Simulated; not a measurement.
GeF2 as a 1T monolayer at its r2SCAN geometry, run at 4 levels of theory. The cell comes from a prototype generator: it can be a known phase or a hypothetical one. No magnetic order is allowed.

The LDA input:
```yaml
crystal:
  lattice:
    - [3.570024125, 0.0, 0.0]
    - [-1.7850120625, 3.0917315843, 0.0]
    - [0.0, 0.0, 27.7332682144]
  atoms:
    - { symbol: Ge, position: [0.0, 0.0, 0.3245199928] }
    - { symbol: F, position: [0.3333333333, 0.6666666667, 0.358649202] }
    - { symbol: F, position: [0.6666666667, 0.3333333333, 0.2903907836] }
  periodic: [true, true, false]
kpoints:
  mp_grid: { grid: [12, 12, 1] }
  band_path:
    path: [[0.0, 0.0, 0.0], [0.5, 0.0, 0.0], [0.3333333333, 0.3333333333, 0.0]]
    npoints: 1
hamiltonian:
  xc: lda
scf:
  occupations: { method: fixed }
  n_extra_bands: 4
output:
  forces: true
  stress: true
  eigenvalues: true
```

Main results, then, where recorded, the levels near the gap in eV from the Fermi energy (columns number the bands from 0), one row a point of the path (Γ, M, K):
```
Crystal: 3 atoms, lattice volume = 306.108 Å³
Symmetry: 12 space group operations
Space group: P-3m1 (ITA 164)
```
```
Basis set: ecut = 420 eV, 5883 PW (Γ)
k-points: 19 of 144
SCF converged after 7 iterations
Free energy (F): -5802.932564 eV
Fermi energy:    -7.022369 eV
--- Forces (eV/Å), atoms counted from 1 ---
  atom   1  Ge      0.00000      0.00000      0.00000
  atom   2  F       0.00000      0.00000    -0.24350
  atom   3  F       0.00000      0.00000      0.24350
--- 2D stress c σ (N/m, compression-positive) ---
       -1.929808       0.000000       0.000000
        0.000000      -1.929808       0.000000
        0.000000       0.000000       0.000000
  P = ½ c Tr σ = -1.9298 N/m
```
```tsv
band_10	band_11	band_12	band_13	band_14	band_15	band_16
-3.558	-3.558	-2.911	-2.094	2.550	6.321	6.321
-3.219	-3.197	-2.928	-0.321	3.778	5.472	7.171
-3.945	-2.852	-2.852	0.000	4.965	5.742	5.742
```

The LDA gap is indirect, 2.55 eV (K to Γ), below the direct gap of 4.10 eV at M.

Problem. In the first input these blocks are replaced (the band path and keys that only write files left aside):
```yaml
hamiltonian:
  xc: pbe
scf:
  occupations: { method: fixed }
  n_extra_bands: 8
magnetization:
  noncollinear: true
  spin_orbit: true
```
What comes out?

Solution.
```
Basis set: ecut = 420 eV, 5883 PW (Γ)
k-points: 19 of 144
SCF converged after 8 iterations
Free energy (F): -5911.799909 eV
Fermi energy:    -6.629000 eV
--- Forces (eV/Å), atoms counted from 1 ---
  atom   1  Ge      0.00000      0.00000      0.00000
  atom   2  F       0.00000      0.00000      0.21417
  atom   3  F       0.00000      0.00000    -0.21417
--- 2D stress c σ (N/m, compression-positive) ---
        1.141240       0.000000       0.000000
        0.000000       1.141240       0.000000
        0.000000       0.000000       0.000000
  P = ½ c Tr σ = 1.1412 N/m
```
```tsv
band_20	band_21	band_22	band_23	band_24	band_25	band_26	band_27	band_28	band_29	band_30	band_31	band_32	band_33
-3.615	-3.615	-3.562	-3.562	-2.956	-2.956	-2.117	-2.117	2.594	2.594	6.244	6.244	6.306	6.306
-3.259	-3.259	-3.235	-3.235	-2.974	-2.974	-0.316	-0.316	3.828	3.828	5.530	5.530	7.268	7.268
-3.966	-3.966	-2.907	-2.907	-2.895	-2.895	0.000	0.000	4.984	4.984	5.762	5.762	5.890	5.890
```
The PBE+SOC gap is indirect, 2.59 eV (K to Γ), below the direct gap of 4.14 eV at M. With the atoms held, the mean in-plane stress is +1.14 N/m (compression positive).

r2SCANh. Against the first input these blocks differ (the band path and keys that only write files left aside):
```yaml
kpoints:
  mp_grid: { grid: [6, 6, 1] }
hamiltonian:
  xc: r2scanh
```

```
Basis set: ecut = 500 eV, 7853 PW (Γ)
k-points: 7 of 36
Exchange kernel: α = 0.1000, full range, Wigner–Seitz truncation, v(0) = 16851.8125 eV·Å³, q-mesh 6×6×1
hybrid outer 1: dexx = +7.250e-4 eV, tail = 1.97e-6 eV
hybrid outer 2: dexx = +3.989e-9 eV, tail = 2.75e-9 eV, Δε = 5.41e-4 eV, ΔF = 3.84e-4 eV/Å
hybrid SCF converged: 2 outer / 9 inner (+4 warm-up)
Free energy (F): -5921.172503 eV
Fermi energy:    -7.317049 eV
--- Forces (eV/Å), atoms counted from 1 ---
  atom   1  Ge      0.00000      0.00000      0.00000
  atom   2  F       0.00000      0.00000    -0.04824
  atom   3  F       0.00000      0.00000      0.04824
--- 2D stress c σ (N/m, compression-positive) ---
       -0.148309       0.000000       0.000000
        0.000000      -0.148309       0.000000
        0.000000       0.000000       0.000000
  P = ½ c Tr σ = -0.1483 N/m
```
```tsv
band_10	band_11	band_12	band_13	band_14	band_15	band_16
-4.097	-4.097	-3.487	-2.332	3.606	7.333	7.474
-3.788	-3.739	-3.519	-0.330	4.937	6.682	8.592
-4.459	-3.437	-3.437	0.000	6.098	7.055	7.055
```

With r2SCANh the valence top lies at K and the conduction bottom at Γ, 3.61 eV higher; the smallest vertical gap, at M, is 5.27 eV. The mean stress, -0.1 N/m, is small, and the program warns that its thresholds are loose for a hybrid's stress.

Problem. Another run on the same cell gave
```
Basis set: ecut = 420 eV, 5883 PW (Γ)
k-points: 7 of 36
hybrid outer 1: dexx = +1.163e-2 eV, tail = 9.82e-5 eV
hybrid outer 2: dexx = +1.022e-6 eV, tail = 1.55e-7 eV, Δε = 5.55e-3 eV
hybrid SCF converged: 2 outer / 10 inner (+5 warm-up)
Free energy (F): -5911.020701 eV
Fermi energy:    -7.421236 eV
```
```tsv
band_20	band_21	band_22	band_23	band_24	band_25	band_26	band_27	band_28	band_29	band_30	band_31	band_32	band_33
-4.338	-4.338	-4.280	-4.280	-3.706	-3.706	-2.412	-2.412	3.786	3.786	7.170	7.170	7.384	7.384
-4.003	-4.003	-3.950	-3.950	-3.739	-3.739	-0.338	-0.338	5.090	5.090	6.875	6.875	8.787	8.787
-4.655	-4.655	-3.661	-3.661	-3.647	-3.647	0.000	0.000	6.325	6.325	7.137	7.137	7.264	7.264
```
Which level of theory and mesh gave it?

Solution. It is HSE06+SOC, judged by the exchange loop and the size of the gap (a near hybrid could fit too), on 6×6×1; the blocks that differ from the first input, but for the band path:
```yaml
kpoints:
  mp_grid: { grid: [6, 6, 1] }
hamiltonian:
  xc: hse06
scf:
  occupations: { method: fixed }
  n_extra_bands: 8
magnetization:
  noncollinear: true
  spin_orbit: true
output:
  eigenvalues: true
```
HSE06+SOC gives an indirect gap of 3.79 eV, from K to Γ; the least direct gap is 5.43 eV at M.

The hybrids run on coarser meshes, which limits their stresses and small splittings of levels.

Totals of different functionals, or with and without spin-orbit coupling, can't be compared.

Only the levels marked +SOC include spin-orbit coupling.

The meshes of the hybrids are coarse, so their gaps aren't converged to the digits shown.

For some runs the program warns that the potential is rough where the density is thin, which bears on empty states near the vacuum.

Run times: 7 timed runs behind this (inputs of 3 atoms) took 2.8 s to 2.6 min of wall time each (median 20 s), on 2 threads of AMD EPYC 7R13 (Zen 3), plus one NVIDIA H100 GPU for 5 of the runs. For example: LDA single point, 2.8 s on 2 threads; PBE band structure, 3.9 s on 2 threads; r2SCAN relaxation, 20 s on one NVIDIA H100 GPU, with 2 threads; r2SCANh single point, 62 s on one NVIDIA H100 GPU, with 2 threads; PBE relaxation, 2.6 min on one NVIDIA H100 GPU, with 2 threads. This isn't a like-for-like benchmark. The hosts were shared with other jobs. The program was a development build.
